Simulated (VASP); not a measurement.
Input of a VASP 6.6.1 run:

Contents of INCAR:

```
ALGO = Normal ; EDIFF = 1E-6
EDIFFG = -0.02 ; ENCUT = 600
GGA = RE ; IBRION = 2
ISIF = 3 ; ISMEAR = -1
LASPH = True ; LCHARG = False
LREAL = False ; LWAVE = False
NELM = 60 ; NSW = 40
PREC = Accurate ; SIGMA = 0.05
```

Contents of KPOINTS:

```
k-points
0
Gamma
  9 9 6
```

Contents of POSCAR:

```
CaF2
1.0
    3.5855300000      0.0000000000      0.0000000000
   -1.7927700000      3.1051600000      0.0000000000
    0.0000000000      0.0000000000      4.3060900000
Ca F
1 2
Direct
    0.0000000000      0.0000000000      0.0000000000
    0.3333300000      0.6666700000      0.7766100000
    0.6666700000      0.3333300000      0.2233900000
```

Potentials or basis: VASP PAW PBE potentials, release 64 (Ca_sv, F).

Command:

```sh
$ cat potpaw_PBE.64/Ca_sv/POTCAR potpaw_PBE.64/F/POTCAR > POTCAR
$ mpirun -np 1 vasp_std > vasp.out
```

Q: What does it give for the space group after relaxing (to 0.05 Å)?

A: P-3m1 (No. 164).

Q: Predict the relaxed cell.

A: a = 3.664 Å, b = 3.664 Å, c = 4.942 Å, α = 90.00°, β = 90.00°, γ = 120.00°.

Q: What does it give for the band gap on the k mesh?

A: 6.66 eV, indirect (least direct gap 6.67 eV).

Q: Estimate the relaxed volume.

A: 19.15 Å³/atom.

Final structure:
```
CELL_PARAMETERS angstrom
3.66359 0.00002 -0.00005
-1.83178 3.17277 0.00005
-0.00005 0.00003 4.94232
ATOMIC_POSITIONS crystal
Ca 0.00000 0.00000 0.00000
F 0.33333 0.66666 0.80555
F 0.66667 0.33334 0.19445
```

Caveat: the volume moved by over 15 % at a fixed basis, so the end points are rough; the PAW data sets were made with another functional, which shifts forces and pressure a little; an odd mesh through Γ misses points on the zone boundary, where band edges often lie.

Run time: the revPBE cell relaxation behind this (3 atoms in its input) took 6.7 min (wall time) on one MPI rank of Intel Xeon 6975P-C (Granite Rapids). The host was shared, so the time is rough.
